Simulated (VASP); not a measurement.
# K3HO (Pm-3m) in VASP: further runs, part 2 of 2

VASP 6.6.1.

## 3. Single point, PBE

This run uses another cell than the first one, of 33.70 Å³/atom, 0.980 times its volume.

INCAR

```
PREC = Accurate
ENCUT = 520
EDIFF = 1E-6
ISMEAR = 0
SIGMA = 0.05
LREAL = False
LASPH = True
NELM = 80
ALGO = Fast
ISIF = 2
LWAVE = False
LCHARG = True
GGA = PE
LELF = True
LVHAR = True
NBANDS = 25
```

KPOINTS

```
Automatic mesh
0
Gamma
  4 4 4
```

POSCAR

```
K3HO
1.0
    5.5232519047      0.0000000000      0.0000000000
    0.0000000000      5.5232519047      0.0000000000
    0.0000000000      0.0000000000      5.5232519047
H O K
1 1 3
Direct
    0.0000000000      0.0000000000      0.0000000000
    0.5000000000      0.5000000000      0.5000000000
    0.5000000000      0.5000000000      0.0000000000
    0.5000000000      0.0000000000      0.5000000000
    0.0000000000      0.5000000000      0.5000000000
```

Potentials or basis: VASP PAW PBE potentials, release 64 (H, O, K_sv).

The run is started by

```console
cat potpaw_PBE.64/H/POTCAR potpaw_PBE.64/O/POTCAR potpaw_PBE.64/K_sv/POTCAR > POTCAR
mpirun -np 1 vasp_std > vasp.out
```

OUTCAR:

```text
PREC = Accurate
   ENCUT = 520
   EDIFF = 1E-6
   ISMEAR = 0
   LREAL = False
   LASPH = True
   NELM = 80
   ISIF = 2
   GGA = PE

 ion  position               nearest neighbor table
   1  0.000  0.000  0.000-
   2  0.500  0.500  0.500-   3 2.76   4 2.76   5 2.76   3 2.76   4 2.76   5 2.76
   3  0.500  0.500  0.000-   2 2.76   2 2.76
   4  0.500  0.000  0.500-   2 2.76   2 2.76
   5  0.000  0.500  0.500-   2 2.76   2 2.76

  LATTYP: Found a simple cubic cell.
 ALAT       =     5.5232519047

  Lattice vectors:

 A1 = (   5.5232519047,   0.0000000000,   0.0000000000)
 A2 = (   0.0000000000,   5.5232519047,   0.0000000000)
 A3 = (   0.0000000000,   0.0000000000,   5.5232519047)

Analysis of symmetry for initial positions (statically):
=====================================================================
 Subroutine PRICEL returns:
 Original cell was already a primitive cell.

 Routine SETGRP: Setting up the symmetry group for a
 simple cubic supercell.

 Subroutine GETGRP returns: Found 48 space group operations
 (whereof 48 operations were pure point group operations)
 out of a pool of 48 trial point group operations.

The static configuration has the point symmetry O_h .

Analysis of symmetry for dynamics (positions and initial velocities):
=====================================================================
 Subroutine PRICEL returns:
 Original cell was already a primitive cell.

 Routine SETGRP: Setting up the symmetry group for a
 simple cubic supercell.

 Subroutine GETGRP returns: Found 48 space group operations
 (whereof 48 operations were pure point group operations)
 out of a pool of 48 trial point group operations.

The dynamic configuration has the point symmetry O_h .

 Subroutine INISYM returns: Found 48 space group operations
 (whereof 48 operations are pure point group operations),
 and found     1 'primitive' translations

----------------------------------------------------------------------------------------

                                     Primitive cell

  volume of cell :     168.4940

  direct lattice vectors                    reciprocal lattice vectors
     5.523251905  0.000000000  0.000000000     0.181052760  0.000000000  0.000000000
     0.000000000  5.523251905  0.000000000     0.000000000  0.181052760  0.000000000
     0.000000000  0.000000000  5.523251905     0.000000000  0.000000000  0.181052760

  length of vectors
     5.523251905  5.523251905  5.523251905     0.181052760  0.181052760  0.181052760

  position of ions in fractional coordinates (direct lattice)
     0.000000000  0.000000000  0.000000000
     0.500000000  0.500000000  0.500000000
     0.500000000  0.500000000  0.000000000
     0.500000000  0.000000000  0.500000000
     0.000000000  0.500000000  0.500000000

  ion indices of the primitive-cell ions
   primitive index   ion index
                 1           1
                 2           2
                 3           3
                 4           4
[... 24 lines left out ...]
 ===========================================

 Found     10 irreducible k-points:

 Following reciprocal coordinates:
            Coordinates               Weight
  0.000000  0.000000  0.000000      1.000000
  0.250000  0.000000  0.000000      6.000000
  0.500000  0.000000  0.000000      3.000000
  0.250000  0.250000  0.000000     12.000000
  0.500000  0.250000  0.000000     12.000000
  0.500000  0.500000  0.000000      3.000000
  0.250000  0.250000  0.250000      8.000000
  0.500000  0.250000  0.250000     12.000000
  0.500000  0.500000  0.250000      6.000000
  0.500000  0.500000  0.500000      1.000000
   k-points           NKPTS =     10   k-points in BZ     NKDIM =     10   number of bands    NBANDS=     25
   number of dos      NEDOS =    301   number of ions     NIONS =      5
   total plane-waves  NPLWV =  74088
   dimension x,y,z NGX =    42 NGY =   42 NGZ =   42
   dimension x,y,z NGXF=    84 NGYF=   84 NGZF=   84
   ions per type =               1   1   3
   NGX,Y,Z   is equivalent  to a cutoff of  12.64, 12.64, 12.64 a.u.
   NGXF,Y,Z  is equivalent  to a cutoff of  25.28, 25.28, 25.28 a.u.
 SYSTEM =  unknown system
   PREC   = accura    normal or accurate (medium, high low for compatibility)
   ISTART =      0    job   : 0-new  1-cont  2-samecut
   ICHARG =      2    charge: 1-file 2-atom 10-const
   ISPIN  =      1    spin polarized calculation?
   LNONCOLLINEAR =      F non collinear calculations
   LSORBIT =      F    spin-orbit coupling
   LASPH  =      T    aspherical Exc in radial PAW
   ENCUT  =  520.0 eV  38.22 Ry    6.18 a.u.  10.27 10.27 10.27*2*pi/ulx,y,z
   NELM   =     80;   NELMIN=  2; NELMDL= -5     # of ELM steps
   EDIFF  = 0.1E-05   stopping-criterion for ELM
   LREAL  =      F    real-space projection
   EDIFFG = 0.1E-04   stopping-criterion for IOM
   NSW    =      0    number of steps for IOM
   IBRION =     -1    ionic relax: 0-MD 1-quasi-New 2-CG
   NFREE  =      0    steps in history (QN), initial steepest desc. (CG)
   ISIF   =      2    stress and relaxation
   ISYM   =      2    0-nonsym 1-usesym 2-fastsym
   POTIM  = 0.5000    time-step for ionic-motion
   TEBEG  =    0.0;   TEEND  =   0.0 temperature during run
   PSTRESS=    0.0 pullay stress
   NELECT =      34.0000    total number of electrons
   NUPDOWN=      -1.0000    fix difference up-down
   EMIN   =  10.00;   EMAX   =-10.00  energy-range for DOS
   EFERMI =   0.00;   METHOD = LEGACY
   ISMEAR =     0;   SIGMA  =   0.05  broadening in eV -4-tet -1-fermi 0-gaus
   EFERMI_NEDOS =   21; number of points for ismear=-14 and -15
   IALGO  =     68    algorithm
   IMIX   =      4    mixing-type and parameters
     AMIX     =   0.40;   BMIX     =  1.00
     AMIX_MAG =   1.60;   BMIX_MAG =  1.00
  volume/ion in A,a.u.               =      33.70       227.41
  Fermi-wavevector in a.u.,A,eV,Ry     =   0.960225  1.814562 12.545004  0.922032
  Thomas-Fermi vector in A             =   2.089490
   LORBIT       =      0    0 simple, 1 ext, 2 COOP (PROOUT), +10 PAW based schemes
   GGA     = PE    functional components
   LHFCALC =     F    Hartree Fock is set to
   AEXX    =    0.0000 exact exchange contribution
   IVDW    =     0    specifies the selected vdW correction
   LEPSILON=     F    determine dielectric tensor
   LRPA    =     F    only Hartree local field effects (RPA)
 non-spin polarized calculation
 RMM-DIIS sequential band-by-band and
 Gauss-broadening in eV      SIGMA  =   0.05
  energy-cutoff  :      520.00
  volume of cell :      168.49
 maximum number of plane-waves:      4632
 NGX is ok and might be reduce to    42
   NGX = 21   NGY = 21   NGZ = 21

 number of electron      33.9999987 magnetization

 Free energy of the ion-electron system (eV)
  ---------------------------------------------------
  ext. energy  EPLUGINS =         0.00000000
  ---------------------------------------------------
  free energy    TOTEN  =       -14.34399834 eV

  energy without entropy =      -14.34399834  energy(sigma->0) =      -14.34399834

 E-fermi :  -0.5053     XC(G=0):  -6.4155

 val. band max:       -0.7786952690   @ k =   0.0000   0.0000   0.0000
 cond. band min:       0.7634812818   @ k =   0.5000   0.0000   0.0000
 fundamental gap:      1.5421765508
 Fermi energy:        -0.5052823705

 k-point     1 :       0.0000    0.0000    0.0000
  band No.  band energies     occupation
      1     -31.1131      2.00000
      2     -31.0688      2.00000
      3     -31.0688      2.00000
      4     -15.1891      2.00000
      5     -14.7657      2.00000
      6     -14.7657      2.00000
[... 269 lines left out ...]
     24       4.5117      0.00000
     25       6.0718      0.00000

------------------------ aborting loop because EDIFF is reached ----------------------------------------

  FORCE on cell =-STRESS in cart. coord.  units (eV):
  Direction    XX          YY          ZZ          XY          YZ          ZX
  --------------------------------------------------------------------------------------
  -------------------------------------------------------------------------------------
  Total       -2.3621885     -2.3621885     -2.3621885     -0.0000000     -0.0000000      0.0000000
  in kB      -22.4615949    -22.4615949    -22.4615949     -0.0000000     -0.0000000      0.0000000
  external PRESSURE =     -22.4615949 kB  Pullay stress =       0.0000000 kB

 VOLUME and BASIS-vectors are now :
 -----------------------------------------------------------------------------
  energy-cutoff  :      520.00
  volume of cell :      168.49
      direct lattice vectors                 reciprocal lattice vectors
     5.523251905  0.000000000  0.000000000     0.181052760  0.000000000  0.000000000
     0.000000000  5.523251905  0.000000000     0.000000000  0.181052760  0.000000000
     0.000000000  0.000000000  5.523251905     0.000000000  0.000000000  0.181052760

 POSITION                                       TOTAL-FORCE (eV/Angst)
 -----------------------------------------------------------------------------------
      0.00000      0.00000      0.00000         0.000000      0.000000      0.000000
      2.76163      2.76163      2.76163         0.000000      0.000000      0.000000
      2.76163      2.76163      0.00000         0.000000      0.000000      0.000000
      2.76163      0.00000      2.76163         0.000000      0.000000      0.000000
      0.00000      2.76163      2.76163         0.000000      0.000000      0.000000
 -----------------------------------------------------------------------------------
    total drift:                                0.000000     -0.000000      0.000000

  FREE ENERGIE OF THE ION-ELECTRON SYSTEM (eV)
  ---------------------------------------------------
  free  energy   TOTEN  =       -14.3439983443 eV

  energy  without entropy=      -14.3439983443  energy(sigma->0) =      -14.34399834
```

stdout:

```text
POSCAR found type information on POSCAR H O K
 POSCAR found :  3 types and       5 ions
 scaLAPACK will be used
 LDA part: xc-table for (Slater+PW92), standard interpolation
 POSCAR, INCAR and KPOINTS ok, starting setup
 FFT: planning ... GRIDC
 FFT: planning ... GRID_SOFT
 FFT: planning ... GRID
 WAVECAR not read
 entering main loop
```

It took 54 s on 1 thread of Intel Xeon Platinum 8488C (Sapphire Rapids), shared host; peak memory 0.25 GiB.

Results:

```
Free energy            : -14.3440 eV
Pressure               : -2.2 GPa
Band gap on the k mesh : 1.54 eV, indirect (least direct gap 1.60 eV)
```

## 4. Single point, PBE

This run uses another cell than the first one, of 26.03 Å³/atom, 0.757 times its volume.

INCAR

```
PREC = Accurate
ENCUT = 520
EDIFF = 1E-7
ISMEAR = 0
SIGMA = 0.02
LREAL = False
LASPH = True
NELM = 100
ALGO = Normal
ISIF = 2
LWAVE = False
LCHARG = False
GGA = PE
NBANDS = 25
```

KPOINTS

```
Automatic mesh
0
Gamma
  6 6 6
```

Changes to POSCAR since step 3:

```diff
@@ -2,5 +2,5 @@
 1.0
-    5.5232519047      0.0000000000      0.0000000000
-    0.0000000000      5.5232519047      0.0000000000
-    0.0000000000      0.0000000000      5.5232519047
+    5.0675000000      0.0000000000      0.0000000000
+    0.0000000000      5.0675000000      0.0000000000
+    0.0000000000      0.0000000000      5.0675000000
 H O K
```

Potentials or basis: VASP PAW PBE potentials, release 64 (H, O, K_sv).

The run is started by

```console
cat potpaw_PBE.64/H/POTCAR potpaw_PBE.64/O/POTCAR potpaw_PBE.64/K_sv/POTCAR > POTCAR
mpirun -np 1 vasp_std > vasp.out
```

OUTCAR:

```text
PREC = Accurate
   ENCUT = 520
   EDIFF = 1E-7
   ISMEAR = 0
   LREAL = False
   LASPH = True
   NELM = 100
   ISIF = 2
   GGA = PE

 ion  position               nearest neighbor table
   1  0.000  0.000  0.000-
   2  0.500  0.500  0.500-   3 2.53   4 2.53   5 2.53   3 2.53   4 2.53   5 2.53
   3  0.500  0.500  0.000-   2 2.53   2 2.53   5 3.58   4 3.58   4 3.58   5 3.58   4 3.58   4 3.58
                             5 3.58   5 3.58
   4  0.500  0.000  0.500-   2 2.53   2 2.53   5 3.58   3 3.58   3 3.58   3 3.58   5 3.58   3 3.58
                             5 3.58   5 3.58
   5  0.000  0.500  0.500-   2 2.53   2 2.53   4 3.58   3 3.58   4 3.58   3 3.58   3 3.58   4 3.58
[... 760 lines left out ...]
  -------------------------------------------------------------------------------------
  Total        1.4698771      1.4698771      1.4698771      0.0000000      0.0000000     -0.0000000
  in kB       18.0971565     18.0971565     18.0971565      0.0000000      0.0000000     -0.0000000
  external PRESSURE =      18.0971565 kB  Pullay stress =       0.0000000 kB

 VOLUME and BASIS-vectors are now :
 -----------------------------------------------------------------------------
  energy-cutoff  :      520.00
  volume of cell :      130.13
      direct lattice vectors                 reciprocal lattice vectors
     5.067500000  0.000000000  0.000000000     0.197335964  0.000000000  0.000000000
     0.000000000  5.067500000  0.000000000     0.000000000  0.197335964  0.000000000
     0.000000000  0.000000000  5.067500000     0.000000000  0.000000000  0.197335964

 POSITION                                       TOTAL-FORCE (eV/Angst)
 -----------------------------------------------------------------------------------
      0.00000      0.00000      0.00000         0.000000      0.000000      0.000000
      2.53375      2.53375      2.53375         0.000000      0.000000      0.000000
      2.53375      2.53375      0.00000         0.000000      0.000000      0.000000
      2.53375      0.00000      2.53375         0.000000      0.000000      0.000000
      0.00000      2.53375      2.53375         0.000000      0.000000      0.000000
 -----------------------------------------------------------------------------------
    total drift:                                0.000000      0.000000     -0.000000

  FREE ENERGIE OF THE ION-ELECTRON SYSTEM (eV)
  ---------------------------------------------------
  free  energy   TOTEN  =       -14.4921175200 eV

  energy  without entropy=      -14.4921175200  energy(sigma->0) =      -14.49211752
```

OSZICAR:

```text
N       E                     dE             d eps       ncg     rms          rms(c)
DAV:   1     0.255267074168E+03    0.25527E+03   -0.15543E+04  1000   0.119E+03
DAV:   2     0.423403608463E+00   -0.25484E+03   -0.24497E+03  1206   0.351E+02
DAV:   3    -0.201957119706E+02   -0.20619E+02   -0.20529E+02  1607   0.812E+01
DAV:   4    -0.208627550318E+02   -0.66704E+00   -0.66661E+00  1398   0.142E+01
DAV:   5    -0.208893505936E+02   -0.26596E-01   -0.26594E-01  1488   0.207E+00    0.124E+01
DAV:   6    -0.149052775212E+02    0.59841E+01   -0.25661E+01  1191   0.199E+01    0.906E+00
DAV:   7    -0.146916445254E+02    0.21363E+00   -0.21698E+00  1396   0.614E+00    0.742E+00
DAV:   8    -0.145172691494E+02    0.17438E+00   -0.88646E-01  1108   0.499E+00    0.134E+00
DAV:   9    -0.144867162762E+02    0.30553E-01   -0.32798E-01  1207   0.237E+00    0.652E-01
DAV:  10    -0.144889331020E+02   -0.22168E-02   -0.45294E-02  1240   0.953E-01    0.209E-01
DAV:  11    -0.144918157913E+02   -0.28827E-02   -0.41280E-03  1102   0.373E-01    0.156E-01
DAV:  12    -0.144921426063E+02   -0.32682E-03   -0.24398E-03  1333   0.214E-01    0.515E-02
DAV:  13    -0.144921099922E+02    0.32614E-04   -0.64368E-04  1292   0.109E-01    0.173E-02
DAV:  14    -0.144921186250E+02   -0.86328E-05   -0.35151E-05  1233   0.287E-02    0.106E-02
DAV:  15    -0.144921178530E+02    0.77199E-06   -0.31788E-05  1246   0.223E-02    0.592E-03
DAV:  16    -0.144921175026E+02    0.35040E-06   -0.43544E-06  1411   0.900E-03    0.250E-03
DAV:  17    -0.144921175200E+02   -0.17315E-07   -0.37526E-07  1252   0.247E-03
   1 F= -.14492118E+02 E0= -.14492118E+02  d E =-.107741E-33
```

stdout:

```text
POSCAR found type information on POSCAR H O K
 POSCAR found :  3 types and       5 ions
 scaLAPACK will be used
 LDA part: xc-table for (Slater+PW92), standard interpolation
 POSCAR, INCAR and KPOINTS ok, starting setup
 FFT: planning ... GRIDC
 FFT: planning ... GRID_SOFT
 FFT: planning ... GRID
 WAVECAR not read
 entering main loop
```

Wall time 49 s (1 thread of Intel Xeon Platinum 8488C (Sapphire Rapids), shared host); peak memory 0.26 GiB.

Results:

| Item | Value |
| --- | --- |
| Free energy | -14.4921 eV |
| Pressure | 1.8 GPa |
| Band gap on the k mesh | 1.64 eV, indirect (least direct gap 1.75 eV) |

Levels at points of the mesh, in eV from the valence-band top:
```
           k point  band 13  band 14  band 15  band 16  band 17  band 18  band 19  band 20  band 21  band 22
(0.00, 0.00, 0.00)   -13.21    -2.29     0.00     0.00     0.00     3.26     3.56     3.56     4.82     4.82
(0.50, 0.00, 0.00)   -12.69    -1.86    -0.77    -0.10    -0.10     1.64     4.39     4.45     4.45     4.69
(0.50, 0.50, 0.00)   -12.43    -1.57    -1.03    -1.03    -0.21     2.74     2.74     4.39     5.20     5.64
(0.50, 0.50, 0.50)   -12.21    -1.61    -1.13    -1.13    -1.13     3.83     3.83     3.83     4.79     4.79
```

A k mesh can miss the band edges. A hybrid or GW would open this gap; PBE tends to underestimate it.

## 5. Summary

| cell | k mesh | smearing | gap on the mesh (eV) | pressure (GPa) |
| --- | --- | --- | --- | --- |
| Pm-3m, 34.38 Å³/atom | 4 × 4 × 4 | gaussian 0.05 eV | 1.53 | -2.4 |
| Pm-3m, 33.7 Å³/atom | 4 × 4 × 4 | gaussian 0.05 eV | 1.54 | -2.2 |
| Pm-3m, 26.03 Å³/atom | 6 × 6 × 6 | gaussian 0.02 eV | 1.64 | 1.8 |

Alike in all rows: task single point; level PBE; potentials or basis VASP PAW PBE potentials, release 64 (H, O, K_sv); no spin polarisation; cutoff (eV) 520.

On the cell as given the gap runs from 1.53 eV (PBE) to 1.64 eV (PBE); the meshes differ, which moves gaps too.

Total energies depend on the potentials used, so only differences within one code and one set of settings carry meaning.
